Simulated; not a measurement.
All numbers below come from DFT PBE, scalar-relativistic, plane waves, PAW. All cells share a 420 eV cutoff and Γ-centred k meshes spaced at most about 0.3 Å⁻¹ (about 0.25 or finer for metals, 2π included). No spin polarisation.

All energies are static (0 K, no zero-point motion).

**Question.** Order these relaxed structures of GaSbTeSe2 by energy, lowest first, with the energy over the lowest of them.
A.

```
Ga Sb Te Se
1.0
     5.18004    0.00000    0.00000
    -2.59002    4.48605    0.00000
     0.00000    0.00000   10.13320
Ga Sb Te Se
1 1 1 2
Direct
  0.66667 0.33333 0.50000
  0.66667 0.33333 0.00000
  0.33333 0.66667 0.00000
  0.66667 0.33333 0.72093
  0.66667 0.33333 0.27907
```

B.

```
Ga Sb Te Se
1.0
     4.88579    0.00000    0.00000
     0.00000    4.88579    0.00000
     0.00000    0.00000    5.63173
Ga Sb Te Se
1 1 1 2
Direct
  0.50000 0.50000 0.50000
  0.50000 0.50000 0.00000
  0.00000 0.00000 0.00000
  0.50000 0.00000 0.50000
  0.00000 0.50000 0.50000
```

C.

```
Ga Sb Te Se
1.0
     4.07409    0.00000    0.00000
    -2.03704    3.52826    0.00000
     0.00000    0.00000   10.85639
Ga Sb Te Se
1 1 1 2
Cartesian
  0.0000 0.0000 4.2090
  2.0370 1.1761 8.3838
  0.0000 2.3522 10.2156
  2.0370 1.1761 3.1730
  0.0000 0.0000 6.5877
```

D.

```
Ga Sb Te Se
1.0
     5.36233    0.00000    0.00000
     0.00000    5.36233    0.00000
     0.00000    0.00000    5.81377
Ga Sb Te Se
1 1 1 2
Direct
  0.00000 0.00000 0.00000
  0.50000 0.50000 0.50000
  0.50000 0.50000 0.00000
  0.50000 0.00000 0.50000
  0.00000 0.50000 0.50000
```

**Answer.** C (0 meV/atom), A (557 meV/atom), D (626 meV/atom), B (665 meV/atom). Forms: C P3m1; A P-6m2; D P4/mmm; B P4/mmm. All come from invented guesses. Shaken at random and relaxed again, C came back.

Weakly bound directions are ill-defined at this level, which has no dispersion term (P3m1), and this can change margins and order among such cells. These runs have no spin–orbit coupling, which can matter for Sb and Te. Cells without such a test can be saddle points. Some structure types and database cells were kept out of the candidates from the start, so a known form may be missing.
